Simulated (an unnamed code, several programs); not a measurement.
An ordered 4-atom cell of Li2ICl on the rocksalt lattice (R-3m), relaxed with r2SCAN in the unnamed code (plane waves, PAW): it is trigonal, R-3m (No. 166); a = 3.982 Å, c = 19.273 Å in the conventional setting, 22.06 Å³ an atom. Cl is surrounded by 6 Li at 2.70 Å; I is surrounded by 6 Li at 2.92 Å; Li is surrounded by 3 Cl at 2.70 Å and 3 I at 2.92 Å. The cell was then scaled with its shape and fractional coordinates held, which makes it stiffer than a relaxed compression. No spin polarisation and no zero-point or thermal motion; the cell was built from a prototype and may be hypothetical.

```
V (Å³/atom)  E (meV/atom)
     20.734          7.23
     22.057          0.00
     22.719          1.50
     23.381          5.74
```

**Question.** Pass a cubic E = c₀ + c₁u + c₂u² + c₃u³, with u = V − 22.223 Å³, through these points.

**Answer.** c₀ = 0.09, c₁ = +1.147, c₂ = 3.558, c₃ = -0.2903 (meV and Å³).

**Question.** Where is the minimum, and what bulk modulus follows?

**Answer.** dE/du = 0 at u = -0.158, so V₀ = 22.06 Å³. B = V₀ d²E/dV² = 22.06 × (2c₂ + 6c₃u) = 22.06 × 7.392 = 163 meV/Å³, and 1 meV/Å³ is 0.16022 GPa: 26 GPa. A third-order Birch-Murnaghan fit to all five points gives 22.06 Å³ and 26 GPa.

**Question.** Predict the energy and the pressure at the withheld volume, 21.396 Å³.

**Answer.** With u = -0.827: E ≈ 1.74 meV and P = −dE/dV ≈ +0.85 GPa. The run gives 1.72 meV and, from its stress, +0.85 GPa.

Cost: 5 of the runs behind this (r2SCAN single point; inputs of 4 atoms) took 4.7 to 5.4 s of wall time each (median 4.8 s), on 2 threads of Arm Neoverse V1. Launch command: `dft run input.yaml --threads 2 --pin off --max-ram 2764MiB --backend cpu --events-out ev --progress --plain --runs-dir out`. The hosts were shared, so the times are rough. The unnamed code was a development build.
